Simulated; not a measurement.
Level of theory: DFT PBE, scalar-relativistic, plane waves, PAW. Several structures of Au₂S₂O were relaxed, and the powder pattern of one of them was computed from 10° to 70° in 2θ (λ = 1.5406 Å; lines under 1 % are left out).

Cu Kα1 powder pattern (kinematic, no thermal factors).
2θ (°) (relative intensity): 11.05 (100), 21.22 (2), 22.20 (16), 30.18 (12), 32.23 (30), 33.58 (6), 37.79 (26), 43.21 (10), 44.74 (14), 45.30 (3), 45.77 (16), 49.11 (8), 55.40 (7), 55.81 (5), 57.55 (2), 62.77 (3), 63.95 (5), 64.39 (4), 66.36 (3), 67.45 (3)

Question: Which structure gives it?
A. Space group P4mm (No. 99), tetragonal, a = 4.184 Å, c = 8.001 Å. Around S on its first site lie 1 O at 1.49 Å and 4 Au at 2.65 Å; Au is surrounded by 4 S at 2.51–2.65 Å and 4 Au at 2.96 Å; O has 1 S at 1.49 Å; 1 more site not described.
B. Space group Immm (No. 71), orthorhombic, a = 3.474 Å, b = 5.385 Å, c = 9.643 Å. Around S lie 2 Au at 2.39 Å and 2 Au at 2.70 Å; around Au lie 2 O at 2.30 Å, 2 S at 2.39 Å, 2 S at 2.70 Å and 1 Au at 3.03 Å; O has 4 Au at 2.30 Å.
C. Space group Cm (No. 8), monoclinic, a = 10.438 Å, b = 5.031 Å, c = 4.859 Å, β = 95.2°. S on its first site has 4 Au at 2.46–2.53 Å; around Au on its first site lie 4 S at 2.48–2.53 Å; O is surrounded by 1 S at 1.50 Å; 2 more sites not described.

Answer: A. Its strongest line, at 2θ = 11.05°, has d = λ/(2 sin θ) = 8.001 Å and is the (0 0 1) reflection of the conventional P4mm cell with a = 4.184 Å, c = 8.001 Å. The others have their strongest lines at 18.9° (B); 17.0° (C).

The cells needn't be stable.
